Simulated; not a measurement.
Method: DFT PBE, scalar-relativistic, plane waves, PAW. Several structures of La2N3O were relaxed, and the powder pattern of one of them was computed from 10° to 70° in 2θ (λ = 1.5406 Å; lines under 1 % are left out).

Cu Kα1 powder pattern (kinematic, no thermal factors).
2θ (°) (relative intensity): 12.82 (100), 20.91 (31), 21.05 (33), 22.18 (7), 23.31 (19), 25.81 (2), 27.72 (37), 27.90 (54), 28.05 (36), 29.71 (26), 29.75 (25), 30.58 (50), 31.59 (13), 31.75 (12), 33.18 (6), 33.41 (5), 37.66 (13), 38.15 (9), 38.23 (3), 38.54 (3), 38.57 (8), 39.14 (17), 40.55 (26), 40.94 (8), 41.09 (4), 41.28 (8), 42.55 (6), 42.86 (5), 44.46 (16), 45.25 (10), 46.75 (1), 47.20 (3), 47.39 (3), 47.65 (2), 47.98 (11), 48.38 (11), 49.77 (10), 50.12 (10), 50.16 (5), 50.27 (5), 50.38 (1), 50.85 (1), 51.39 (9), 51.41 (11), 51.58 (7), 51.73 (8), 51.80 (9), 51.85 (11), 53.05 (3), 54.29 (2), 54.80 (6), 55.03 (6), 56.25 (4), 56.82 (4), 57.26 (6), 57.47 (3), 57.66 (4), 57.73 (3), 58.00 (6), 58.79 (2), 59.43 (1), 59.78 (4), 60.24 (4), 61.69 (6), 61.78 (6), 62.29 (4), 62.44 (3), 62.45 (1), 62.76 (3), 62.96 (1), 63.13 (2), 63.66 (5), 63.71 (3), 63.95 (5), 64.19 (2), 64.47 (5), 65.95 (3), 66.46 (3), 67.08 (4), 67.14 (3), 67.20 (3), 67.94 (3), 68.11 (2), 68.38 (1), 68.40 (2), 69.29 (1)

Question: Which structure gives it?
A. Space group I-4m2 (No. 119), tetragonal, a = 4.107 Å, c = 14.911 Å. La has 2 N at 2.35 Å and 2 O at 2.35 Å; N on a site of symmetry 2mm is surrounded by 1 N at 1.17 Å; O is surrounded by 4 La at 2.35 Å and 4 N at 2.90 Å; 1 more site not described.
B. Space group P1 (No. 1), triclinic, a = 4.089 Å, b = 4.446 Å, c = 7.363 Å, α = 106.9°, β = 101.1°, γ = 90.0°. Around La on its first site lie 2 O at 2.37 Å, 2 N at 2.39–2.42 Å, 1 N at 2.78 Å and 2 N at 3.01–3.07 Å; N on its first site has 1 N at 1.17 Å, 1 La at 2.78 Å and 2 La at 2.99–3.01 Å; O has 4 La at 2.37–2.46 Å; 3 more sites not described.
C. Space group P3m1 (No. 156), trigonal, a = 4.046 Å, c = 8.014 Å. Around La on its first site lie 3 N at 2.41 Å, 1 O at 2.49 Å and 3 N at 3.09 Å; N on its first site has 1 N at 1.18 Å; O is surrounded by 4 La at 2.37–2.49 Å; 3 more sites not described.

Answer: B. Its strongest line, at 2θ = 12.82°, has d = λ/(2 sin θ) = 6.899 Å and is the (0 0 1) reflection of the conventional P1 cell with a = 4.089 Å, b = 4.446 Å, c = 7.363 Å, α = 106.9°, β = 101.1°, γ = 90.0°. The others have their strongest lines at 28.2° (A); 27.8° (C).

The cells needn't be stable.
